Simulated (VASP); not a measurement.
# CH₃Cl: atomisation energy

CH₃Cl, molecule in box, 5 atoms in the cell. R2SCAN; PAW potentials C_s, Cl, H_s (PBE set).

Vacuum between images (Å): 10; Box of the free atom (Å): 12; Starting geometry: molecule relaxed first with the same functional.

## Input

INCAR.step1:
```
SYSTEM = H3CCl
ALGO = All
EDIFF = 1E-6
ENCUT = 410
ISEARCH = 1
ISMEAR = 0
ISPIN = 2
ISYM = 0
LASPH = .TRUE.
LCHARG = .FALSE.
LMAXMIX = 4
LMIXTAU = .TRUE.
LREAL = .FALSE.
LWAVE = .FALSE.
MAGMOM = 2
METAGGA = R2SCAN
NBANDS = 8
NELM = 300
PREC = Accurate
SIGMA = 0.002
```

INCAR.step2, as INCAR.step1 but for:
```
- MAGMOM = 2
- NBANDS = 8
+ MAGMOM = 1
+ NBANDS = 10
```

INCAR.step3, as INCAR.step2 but for:
```
- NBANDS = 10
+ NBANDS = 6
```

INCAR.step4:
```
SYSTEM = H3CCl
ALGO = Normal
EDIFF = 1E-6
EDIFFG = -0.01
ENCUT = 410
IBRION = 2
ISMEAR = 0
ISYM = 0
LASPH = .TRUE.
LCHARG = .FALSE.
LMIXTAU = .TRUE.
LREAL = .FALSE.
LWAVE = .FALSE.
METAGGA = R2SCAN
NELM = 120
NSW = 40
PREC = Accurate
SIGMA = 0.01
```

KPOINTS:
```
Automatic mesh
0
Gamma
  1 1 1
  0 0 0
```

POSCAR.step1:
```
C
1.0
   12.0000000000      0.0000000000      0.0000000000
    0.0000000000     12.4000000000      0.0000000000
    0.0000000000      0.0000000000     12.8000000000
C
1
Direct
    0.5000000000      0.5000000000      0.5000000000
```

POSCAR.step2:
```
Cl
1.0
   12.0000000000      0.0000000000      0.0000000000
    0.0000000000     12.4000000000      0.0000000000
    0.0000000000      0.0000000000     12.8000000000
Cl
1
Direct
    0.5000000000      0.5000000000      0.5000000000
```

POSCAR.step3:
```
H
1.0
   12.0000000000      0.0000000000      0.0000000000
    0.0000000000     12.4000000000      0.0000000000
    0.0000000000      0.0000000000     12.8000000000
H
1
Direct
    0.5000000000      0.5000000000      0.5000000000
```

POSCAR.step4:
```
H3CCl
1.0
   12.3500000000      0.0000000000      0.0000000000
    0.0000000000     12.3500000000      0.0000000000
    0.0000000000      0.0000000000     12.3500000000
C Cl H
1 1 3
Direct
    0.4659688088      0.4885369802      0.4992376737
    0.5952459107      0.4640904234      0.4403933088
    0.4529791055      0.4297159383      0.5633869491
    0.4047540893      0.4798046023      0.4366130509
    0.4652086418      0.5702840617      0.5318234556
```

Commands (each step's output is kept before the next begins):
```
cat potpaw_PBE.64/C_s/POTCAR > POTCAR
cp INCAR.step1 INCAR
cp POSCAR.step1 POSCAR
mpirun -np 4 vasp_gam > vasp.out
cat potpaw_PBE.64/Cl/POTCAR > POTCAR
rm WAVECAR CHG
cp INCAR.step2 INCAR
cp POSCAR.step2 POSCAR
mpirun -np 4 vasp_gam > vasp.out
cat potpaw_PBE.64/H_s/POTCAR > POTCAR
rm WAVECAR CHG
cp INCAR.step3 INCAR
cp POSCAR.step3 POSCAR
mpirun -np 4 vasp_gam > vasp.out
cat potpaw_PBE.64/C_s/POTCAR potpaw_PBE.64/Cl/POTCAR potpaw_PBE.64/H_s/POTCAR > POTCAR
rm WAVECAR CHG
cp INCAR.step4 INCAR
cp POSCAR.step4 POSCAR
mpirun -np 4 vasp_gam > vasp.out
```

## Result

- Atomisation energy (eV): 17.02
- Shortest bond (Å): 1.089

Free atoms:

| atom | energy (eV) | moment (muB) |
|---|---|---|
| C | -2.370 | 2.0 |
| Cl | -4.802 | 1.0 |
| H | -1.122 | 1.0 |

VASP 6.6.1 took 726 s on 4 cores (Intel Xeon Platinum 8259CL @ 2.50GHz (Skylake/Cascade Lake)), a shared host.
